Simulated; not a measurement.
**Formation energy of ThSi₂ (AlB2-type structure)**

Method: PBE, scalar-relativistic; no spin polarisation; PAW, 420 eV, 10×10×8 k-mesh, Gaussian smearing of 0.05 eV; PAW files: the program's generated set soft_2.

The start was a prototype's sites filled with these elements; the Crystallography Open Database holds the compound in this structure.

Symmetry: P6/mmm, No. 191, hexagonal system. The conventional cell has a = 4.125 Å, b = 4.125 Å, c = 4.165 Å, α = 90.00°, β = 90.00°, γ = 120.00°. Th (site symmetry 6/mmm) has 12 Si at 3.16 Å as nearest neighbours. Si (site symmetry -6m2) has 3 Si at 2.38 Å as nearest neighbours. (Neighbours are counted to 15 % beyond the shortest distance.)

The elements were computed in their standard states with the same datasets, cutoff and functional (metals past bismuth relaxed, though not below 94.5 % of their measured volumes, the rest of the way estimated from pressure and bulk modulus). Total energies depend on the potentials used, so only differences within one code and one set of settings carry meaning.

Energy of the relaxed cell (3 atoms, smearing extrapolated to zero): -14507.142 eV. Elements, in eV/atom: Th -13233.677, Si -635.810.

Q: What is the formation energy?

A: [-14507.142 − (1 × -13233.677 + 2 × -635.810)] / 3 = -0.61 eV/atom, or -59 kJ per mole of atoms.

The value is for 0 K, without zero-point energy. A negative value shows stability against the elements alone, not against other compounds or structures.

Scalar-relativistic only: spin–orbit splittings of the heavy atoms' levels are missing.

Wall times with 3 atoms in the input, where recorded: PBE fixed-volume relaxation (7 runs), 4 to 7.3 s each; PBE single point, 15 s. They ran on 2 threads (processor not recorded). Launch command: `dft run input.yaml --threads 2 --pin off --max-ram 2662MiB --backend cpu --events-out ev --progress --plain --runs-dir out`. The times give a sense of scale, and aren't a controlled comparison. The program was a development build.
